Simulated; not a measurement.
Input and command of a plane-wave DFT calculation:

```yaml
crystal:
  lattice:
    - [2.7953847588, 0.0, 0.0]
    - [0.0, 2.7953847588, 0.0]
    - [0.0, 0.0, 2.7939650993]
  atoms:
    - { symbol: Ta, position: [0.5, 0.5, 0.5] }
    - { symbol: C, position: [0.0, 0.0, 0.0] }
basis:
  ecutwfc: 420
kpoints:
  mp_grid: { grid: [20, 20, 20] }
hamiltonian:
  xc: pbe
scf:
  occupations: { method: gaussian, width: 0.1 }
output:
  forces: true
  stress: true
  eigenvalues: true
relax:
  adjacent_minimum: "off"
  f_tol: 0.01
  max_steps: 80
  cell: { stress_tol: 0.05 }
```

```bash
dft run input.yaml --threads 1 --pin off --max-ram 2560MiB --backend cpu --events-out ev --progress --plain --runs-dir out
```

Processor: Intel(R) Xeon(R) 6975P-C (Granite Rapids), 1 thread, on a host shared with other jobs.

Estimate time, memory and problem size.

About 26 s on 1 thread of Intel(R) Xeon(R) 6975P-C (Granite Rapids), with other jobs on the host, peak memory 0.56 GiB. It solves 13 bands at 726 k points (the mesh reduced by the symmetry that the task leaves, which can be less than the crystal's) with about 437 plane waves (on the last cell), in 27 SCF iterations over 4 ionic steps.
